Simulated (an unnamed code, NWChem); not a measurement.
A small benchmark: dipole moment

9 molecules of light elements (H to F); the dipole moment in D, computed less measured. Shapes, held fixed at every level: PBE0-D4/def2-TZVP. No vibrational averaging. Dipoles are compared by magnitude; molecules under 1 D, whose direction can flip, are left out. Programs: unnamed code, NWChem 7.3.0. A level may come from different programs for different species; with the same settings they agree closely. Measured values: NIST CCCBDB.

Levels: A = HF/aug-cc-pVDZ; B = r2SCAN-D4/def2-TZVPP; C = PBE0/def2-SVP; D = B3LYP-D4/def2-TZVPP.

| molecule | measured | A | B | C | D |
| --- | --- | --- | --- | --- | --- |
| C2H2O (ethenone) | 1.42 | +0.35 | -0.01 | -0.07 | +0.03 |
| CH2F2 (difluoromethane) | 1.97 | +0.21 | -0.17 | -0.11 | -0.10 |
| C2H2F2 (vinylidene fluoride) | 1.38 | +0.12 | -0.34 | -0.31 | -0.21 |
| C2H3N (isocyanomethane) | 3.85 | -0.20 | +0.12 | +0.05 | +0.03 |
| CH4O (methanol) | 1.70 | +0.07 | -0.10 | -0.03 | -0.06 |
| CH5N (SMILES CN) | 1.31 | +0.07 | -0.03 | +0.03 | -0.01 |
| C2H5F (SMILES CCF) | 1.96 | +0.16 | -0.13 | -0.12 | -0.09 |
| C2H5N (N-methylmethanimine) | 1.53 | +0.21 | -0.10 | -0.09 | -0.06 |
| C3H6O (acetone) | 2.88 | +0.51 | +0.09 | -0.01 | +0.11 |

Problem. Sum up the errors.

Solution. 
```csv
level,kind,mean error,mean absolute error,worst case
HF/aug-cc-pVDZ,Hartree–Fock,+0.167,0.211,C3H6O
r2SCAN-D4/def2-TZVPP,meta-GGA,-0.074,0.121,C2H2F2
PBE0/def2-SVP,global hybrid,-0.073,0.091,C2H2F2
B3LYP-D4/def2-TZVPP,global hybrid,-0.040,0.078,C2H2F2
```

On this set B3LYP-D4/def2-TZVPP has the smallest mean absolute error and HF/aug-cc-pVDZ the largest. HF/aug-cc-pVDZ is too high in 8 of 9; r2SCAN-D4/def2-TZVPP is too low in 7 of 9; PBE0/def2-SVP is too low in 7 of 9. The levels differ in basis as well as in method. The smallest two are near a tie. The set is small.

Cost: 63 timed runs behind this, on 1 to 4 threads of various AMD EPYC, Arm Neoverse and Intel Xeon processors (where recorded). Among them: B3LYP-D4/def2-TZVPP single point in the unnamed code (9 runs), 0.65 to 4.8 s each on 2 to 4 threads; PBE0-D4/def2-TZVP vibrational analysis in the unnamed code (9 runs), 7 s to 2.3 min each on 2 to 4 threads. Each time covers all that its run computed. Some hosts were shared, so the times are rough. The unnamed code was a development build.
